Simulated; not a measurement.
Method: DFT PBE, scalar-relativistic, plane waves, PAW. All cells share a 420 eV cutoff and Γ-centred k meshes spaced at most about 0.3 Å⁻¹ (about 0.25 or finer for metals, 2π included). Spin is collinear in cells that carry moments; the others ran without spin or lost their moments.

Temperature and zero-point effects are left out.

Two relaxed structures of TaTiF4:

1. (parallel moments up to 0.4 μB)

```
CELL_PARAMETERS angstrom
0.00000 3.21018 3.21018
3.21018 0.00000 3.21018
3.21018 3.21018 0.00000
ATOMIC_POSITIONS crystal
Ti 0.50000 0.50000 0.50000
Ta 0.75000 0.75000 0.75000
F 0.12486 0.12486 0.12486
F 0.62543 0.12486 0.12486
F 0.12486 0.12486 0.62543
F 0.12486 0.62543 0.12486
```

2. (no moments)

```
CELL_PARAMETERS angstrom
4.84166 0.00000 0.00000
0.00000 4.84166 0.00000
0.00000 0.00000 4.83507
ATOMIC_POSITIONS crystal
Ti 0.00000 0.00000 0.00000
Ta 0.00000 0.00000 0.50000
F 0.80449 0.50000 0.00000
F 0.19551 0.50000 0.00000
F 0.50000 0.80449 0.00000
F 0.50000 0.19551 0.00000
```

Problem. Which is lower in energy, and by how much?

Solution. Cell 1 is lower, by 1.04 eV/atom. Cell 1 has space group F-43m (No. 216), 11.0 Å³/atom and no gap on its mesh; cell 2 has space group P4/mmm (No. 123), 18.9 Å³/atom and no gap. Counting F atoms around Ta and Ti (those within 1.25 times the shortest such distance or 1.15 times the sum of covalent radii; the shortest distance is added where it is long for a bond), cell 1 has Ta 12, Ti 12 from 2.7 Å and cell 2 has Ta 16 from 3.5 Å, Ti 8 from 2.6 Å. Their magnetic states differ too, which can make part of the margin. The denser one is the lower, and pressure would at first widen the difference. In cell 1, around Ti lie 12 F at 2.66 Å and 4 Ta at 2.78 Å; around Ta lie 12 F at 2.66 Å and 4 Ti at 2.78 Å; F is surrounded by 6 F at 2.27 Å, 3 Ta at 2.66 Å and 3 Ti at 2.66 Å. In cell 2, Ti is surrounded by 2 Ta at 2.42 Å and 8 F at 2.60 Å; Ta is surrounded by 2 Ti at 2.42 Å; around F lie 1 F at 1.89 Å, 2 F at 2.08 Å and 2 Ti at 2.60 Å. Both come from invented guesses. The lowest form computed isn't among them: it has space group P4/mmm (No. 123), 14.1 Å³/atom and lies 290 meV/atom below the best shown.

Spin–orbit coupling, which can matter for Ta, is left out. In such compounds of Ti a zero gap at this level may well be an artefact, since no Hubbard U is applied. In P4/mmm an odd number of electrons in the primitive cell allows no gap without spin; a larger cell or a magnetic state could open one. The magnetic state reached may not be the lowest. Cells relaxed within their symmetry can be saddle points. Some types were kept out of the candidates beforehand, so the set may lack a known form.
